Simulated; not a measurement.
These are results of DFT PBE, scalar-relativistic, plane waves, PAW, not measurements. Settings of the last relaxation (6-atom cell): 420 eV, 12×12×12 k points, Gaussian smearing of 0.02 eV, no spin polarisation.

The zero of energy is the elements' standard structures at the same level; no fitted shifts are applied.

Question: Suggest a trial structure for a tetragonal semiconductor made of Al, Ga and Sb, with a gap near 0.6 eV, a formation energy near −0.17 eV/atom and a density near 4.50 g/cm³, in a cell of 6 atoms.

Answer: Al2GaSb3, space group I-4m2 (No. 119). Al has 4 Sb at 2.69–2.70 Å; Ga has 4 Sb at 2.69 Å; Sb on a site of symmetry -4m2 has 4 Al at 2.70 Å; Sb on a site of symmetry 2mm is surrounded by 2 Ga at 2.69 Å and 2 Al at 2.69 Å.

```xyz
6
Lattice="-2.2000 2.2000 9.3299 2.2000 -2.2000 9.3299 2.2000 2.2000 -9.3299" Properties=species:S:1:pos:R:3 pbc="T T T"
Al    0.0000    0.0000   12.4363
Al    0.0000    0.0000    6.2236
Ga    0.0000    0.0000    0.0000
Sb    2.2000    0.0000    4.6650
Sb    0.0000    2.2000    7.7768
Sb    0.0000    2.2000    1.5531
```

- Volume per atom: 30.10 Å³
- Density: 4.50 g/cm³
- Energy over the elements: −0.169 eV/atom
- Gap on the 12×12×12 mesh of the 6-atom cell: 0.60 eV

It was reached by relaxing an invented guess, and it needn't be the stable form of this composition. Other answers may fit too; this one was computed.

Spin–orbit coupling, which can matter for Sb, is left out. Kohn–Sham gaps at this level usually fall short of measured ones. The missing spin–orbit coupling can work the other way here. A structure relaxed within its symmetry needn't be a true minimum.

Wall-clock times with 6 atoms in the input, where recorded: PBE single point, 7.9 s; PBE cell relaxation (2 runs), 58 s to 3.8 min each. They ran on one thread of Intel Xeon 6975P-C (Granite Rapids). Launch command: `dft run input.yaml --threads 1 --pin off --max-ram 2560MiB --backend cpu --events-out ev --progress --plain --runs-dir out`. This isn't a like-for-like benchmark. The hosts were shared, and the program was a development build.
